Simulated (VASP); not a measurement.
## VASP 6.6.1 run: BeTe

INCAR

```
NELM = 65
LASPH = .TRUE.
ISMEAR = -1
PREC = Accurate
LWAVE = .FALSE.
IBRION = -1
ISIF = 2
NSW = 0
EDIFF = 1E-7
ENCUT = 250
NBANDS = 11
LCHARG = .FALSE.
SIGMA = 0.02
GGA = PE
LREAL = .FALSE.
```

KPOINTS

```
KPOINTS created by Atomic Simulation Environment
0
Gamma
12 12 12
0 0 0
```

POSCAR

```
Be Te
 1.0000000000000000
     0.0754299633000000    2.9040535855999998    2.9040535855999998
     2.9040535855999998    0.0754299633000000    2.9040535855999998
     2.9040535855999998    2.9040535855999998    0.0754299633000000
 Be  Te
   1   1
Cartesian
  0.0058777175483593  0.0058777175483593  0.0058777175483593
  1.4650065660766405  1.4650065660766405  1.4650065660766405
```

The recommended PBE PAW datasets give the neutral cell 8 valence electrons.

Command

```
mpirun -np 1 vasp_std
```

OSZICAR

```
N       E                     dE             d eps       ncg     rms          rms(c)
DAV:   1     0.100516765495E+02    0.10052E+02   -0.21768E+03  4158   0.328E+02
DAV:   2    -0.710889575178E+01   -0.17161E+02   -0.16633E+02  5474   0.674E+01
DAV:   3    -0.769081026009E+01   -0.58191E+00   -0.58132E+00  5271   0.131E+01
DAV:   4    -0.769691551804E+01   -0.61053E-02   -0.61049E-02  4803   0.152E+00
DAV:   5    -0.769703563784E+01   -0.12012E-03   -0.12012E-03  5228   0.181E-01    0.385E+00
DAV:   6    -0.762275209711E+01    0.74284E-01   -0.81719E-02  4719   0.107E+00    0.233E+00
DAV:   7    -0.759926850325E+01    0.23484E-01   -0.82395E-02  4957   0.122E+00    0.387E-01
DAV:   8    -0.760004622001E+01   -0.77772E-03   -0.50496E-03  4646   0.369E-01    0.804E-02
DAV:   9    -0.760027441967E+01   -0.22820E-03   -0.25834E-04  5064   0.912E-02    0.341E-02
DAV:  10    -0.760034480789E+01   -0.70388E-04   -0.88023E-05  4522   0.475E-02    0.146E-02
DAV:  11    -0.760034680028E+01   -0.19924E-05   -0.21267E-06  5466   0.854E-03    0.915E-03
DAV:  12    -0.760034919065E+01   -0.23904E-05   -0.46801E-06  4449   0.116E-02    0.466E-03
DAV:  13    -0.760034921221E+01   -0.21551E-07   -0.38324E-08  5299   0.128E-03
   1 F= -.76003492E+01 E0= -.76003492E+01  d E =-.139371E-11
```

From OUTCAR

```
k-points           NKPTS =    189   k-points in BZ     NKDIM =    189   number of bands    NBANDS=     11

   NELECT =       8.0000    total number of electrons

   dimension x,y,z NGX =    24 NGY =   24 NGZ =   24
   dimension x,y,z NGXF=    48 NGYF=   48 NGZF=   48

  energy-cutoff  :      250.00
  volume of cell :       47.07
      direct lattice vectors                 reciprocal lattice vectors
     0.075429963  2.904053586  2.904053586    -0.179030626  0.174498205  0.174498205
     2.904053586  0.075429963  2.904053586     0.174498205 -0.179030626  0.174498205
     2.904053586  2.904053586  0.075429963     0.174498205  0.174498205 -0.179030626

 k-points in reciprocal lattice and weights: KPOINTS created by Atomic Simulation Env
   0.00000000  0.00000000  0.00000000       0.001
   0.08333333 -0.00000000 -0.00000000       0.003
   0.16666667 -0.00000000 -0.00000000       0.003
   0.25000000  0.00000000 -0.00000000       0.003
   0.33333333  0.00000000  0.00000000       0.003
   0.41666667  0.00000000 -0.00000000       0.003
   0.50000000  0.00000000 -0.00000000       0.002
   0.08333333  0.08333333 -0.00000000       0.003
   ...

 E-fermi :   5.0180

 k-point     1 :       0.0000    0.0000    0.0000
  band No.  band energies     occupation
      1      -7.4405      2.00000
      2       4.3522      2.00000
      3       4.6092      2.00000
      4       4.6092      2.00000
      5       7.6127      0.00000
      6       8.2906      0.00000
      7       8.3081      0.00000
      8       8.3081      0.00000
      9      12.7870      0.00000
     10      14.6726      0.00000
     11      14.6726      0.00000

 k-point     2 :       0.0833   -0.0000   -0.0000
  band No.  band energies     occupation
      1      -7.3774      2.00000
      2       3.9246      2.00000
      3       4.2905      2.00000
      4       4.4963      2.00000
      5       7.7242      0.00000
      6       8.3175      0.00000
      7       8.4676      0.00000
      8       8.9138      0.00000
      9      13.0062      0.00000
     10      14.0330      0.00000
     11      14.1587      0.00000

 k-point     3 :       0.1667   -0.0000   -0.0000
  band No.  band energies     occupation
      1      -7.1943      2.00000
      2       2.6897      2.00000
      3       4.0460      2.00000
      4       4.2294      2.00000
      5       7.7407      0.00000
      6       8.5360      0.00000
      7       8.8235      0.00000
      8      10.1271      0.00000
      9      13.3252      0.00000
     10      13.5270      0.00000
     11      13.6732      0.00000

 k-point     4 :       0.2500    0.0000   -0.0000
  band No.  band energies     occupation
      1      -6.9139      2.00000
      2       1.4241      2.00000
      3       3.7843      2.00000
      4       3.9307      2.00000
      5       7.6133      0.00000
      6       8.8442      0.00000
      7       9.1291      0.00000
      8      11.3219      0.00000
      9      13.2509      0.00000
     10      13.5761      0.00000
     11      13.6903      0.00000

 k-point     5 :       0.3333    0.0000    0.0000
  band No.  band energies     occupation
      1      -6.5845      2.00000
      2       0.3420      2.00000
      3       3.5671      2.00000
      4       3.6803      2.00000
      5       7.4784      0.00000
      6       8.9941      0.00000
      7       9.2423      0.00000
      8      12.1410      0.00000
      9      13.4691      0.00000
     10      14.0245      0.00000
     11      14.3014      0.00000

 ...

  Total       -0.5085792     -0.5085792     -0.5085792     -0.3602993     -0.3602993     -0.3602993
  in kB      -17.3093350    -17.3093350    -17.3093350    -12.2626737    -12.2626737    -12.2626737
  external PRESSURE =     -17.3093350 kB  Pullay stress =       0.0000000 kB

 POSITION                                       TOTAL-FORCE (eV/Angst)
 -----------------------------------------------------------------------------------
      0.00588      0.00588      0.00588         0.008596      0.008596      0.008596
      1.46501      1.46501      1.46501        -0.008596     -0.008596     -0.008596
 -----------------------------------------------------------------------------------
    total drift:                                0.000103      0.000103      0.000103

  FREE ENERGIE OF THE ION-ELECTRON SYSTEM (eV)
  ---------------------------------------------------
  free  energy   TOTEN  =        -7.6003492122 eV

  energy  without entropy=       -7.6003492122  energy(sigma->0) =       -7.60034921
```

It converged. Results: gap between bands v and c on the k mesh 1.98 eV; least direct gap on the k mesh 3.00 eV; pressure -1.7 GPa. Band v is the last that the valence electrons fill when counted band by band, and c is the next.

On sound settings PBE gives a gap of 1.97 eV on its mesh and a pressure of -1.7 GPa for the intended cell.

The run took about 22 s on one core of a shared host (Intel Xeon Platinum 8488C) and held 0.16 GiB at most.
